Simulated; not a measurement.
GaP in the wurtzite structure, relaxed with r2SCAN: the symmetry is P6_3mc (No. 186, hexagonal); conventional cell a = 3.842 Å, c = 6.337 Å, 20.25 Å³ an atom. Ga has 4 P at 2.36–2.37 Å; P has 4 Ga at 2.36–2.37 Å. It was then strained (uniaxial along z, other directions held), atoms relaxed again within the symmetry left. Unstrained, HSE06 gives 2.175 eV (Γ, 6×6×4 mesh), and the band edges keep their places in every row. Stress is positive in compression. These are computed values for a spin-unpolarised cell that may be hypothetical; none is a measurement.

Axes as in this cell:
```
Ga P
1.0
     3.84211    0.00000    0.00000
    -1.92106    3.32737    0.00000
     0.00000    0.00000    6.33699
Ga P
2 2
Direct
  0.33333 0.66667 0.00059
  0.66667 0.33333 0.50059
  0.33333 0.66667 0.37441
  0.66667 0.33333 0.87441
```

| strain (%) | ε | ΔE_g, HSE06 (eV) | Δσ_zz, r2SCAN (GPa) |
| --- | --- | --- | --- |
| -4.0 | -0.0400 | -0.401 | +8.80 |
| -2.5 | -0.0250 | -0.188 | +5.33 |
| -2.0 | -0.0200 | -0.148 | +4.20 |
| -1.0 | -0.0100 | -0.072 | +2.06 |
| +3.62 | +0.0362 | +0.047 | -6.53 |

**Fit ΔE_g = a x + b x² to these rows by least squares, with x = ε.** The normal equations take Σx² = 4.035e-03, Σx³ = -4.119e-05, Σx⁴ = 4.838e-06, ΣxΔE = 2.612e-02 and Σx²ΔE = -7.639e-04, and give a = +5.32 eV, b = -112.6 eV; the largest residual is 0.015 eV.

**Fit the change of σ_zz in the same way.** Δσ_zz = -199.4 x + (522) x² GPa. The slope, 199 GPa, is C₃₃ in these axes.

**Predict the withheld row at -3.0 % (x = -0.0300).** ΔE_g ≈ +5.32 × (-0.0300) + (-112.6) × (-0.0300)² = -0.261 eV, and Δσ_zz ≈ +6.45 GPa. The runs give -0.239 eV and +6.47 GPa, off by +0.022 eV and +0.02 GPa. The gap misses by more than the fit's residuals, so the curve isn't a clean parabola there.

The meshes of the hybrids are coarse, so their gaps aren't converged to the digits shown.

Wall-clock times with 4 atoms in the input: r2SCAN single point (7 runs), 7.6 to 13 s each on 2 to 4 threads; HSE06 single point (7 runs), 34 s to 2.7 min each on 2 to 4 threads, plus one NVIDIA H100 GPU for 4 of the runs. They ran on 2 to 4 threads of AMD EPYC 7R13 (Zen 3) or Intel Xeon Platinum 8375C (Ice Lake), where recorded, plus one NVIDIA H100 GPU for 4 of the runs. Each time covers all that its run computed. Some hosts were shared, so the times are rough. The program was a development build.
